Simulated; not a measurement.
All cells below were computed with r2SCAN (plane-wave PAW, no spin polarisation, atoms fixed as given).

Problem. Rank them by the largest force on an atom, smallest first.
A.
KSbAs (500 eV, 9×9×3 mesh on the cell that ran, as a rule the primitive one, fermi-dirac 0.1 eV)
Space group P6_3mc (No. 186). a = 4.166 Å, b = 4.166 Å, c = 13.043 Å, α = 90.00°, β = 90.00°, γ = 120.00°
```tsv
atom	site	symmetry	x	y	z
K	2b	3m.	0.3333	0.6667	0.0000
As	2b	3m.	0.3333	0.6667	0.6709
Sb	2a	3m.	0.0000	0.0000	0.2742
```
B.
GaAs (500 eV, 8×8×8 mesh on the cell that ran, as a rule the primitive one, gaussian 0.0471 eV)
Space group F-43m (No. 216). a = 5.619 Å, b = 5.619 Å, c = 5.619 Å, α = 90.00°, β = 90.00°, γ = 90.00°
```json
{"atom": "Ga", "site": "4a", "symmetry": "-43m", "x": "0.0000", "y": "0.0000", "z": "0.0000"}
{"atom": "As", "site": "4d", "symmetry": "-43m", "x": "0.2500", "y": "0.2500", "z": "0.7500"}
```
C.
SI (500 eV, 5×5×5 mesh on the cell that ran, as a rule the primitive one, gaussian 0.0806 eV)
```
CELL_PARAMETERS angstrom
0.05284 3.05166 3.00771
3.12898 -0.04182 3.10237
3.11098 3.12832 -0.02382
ATOMIC_POSITIONS crystal
I 0.98689 0.99254 0.00418
S 0.25865 0.24319 0.23025
```

Solution. B (0.00 eV/Å), A (0.74 eV/Å), C (0.90 eV/Å).

Origins: GaAs, a known structure type with other elements, at an estimated volume; KSbAs, a known structure type with other elements, at an estimated volume; SI, a known structure type with other elements, at an estimated volume. Caveats for one or more cells: many states at the Fermi level without spin polarisation, so a magnetic state may lie lower; the k mesh is coarse if the cell is a metal.

Timing: 3 timed runs behind this (inputs of 2 to 6 atoms) needed 21 to 73 s of wall time each, on one thread (processor not recorded). The program was a development build.
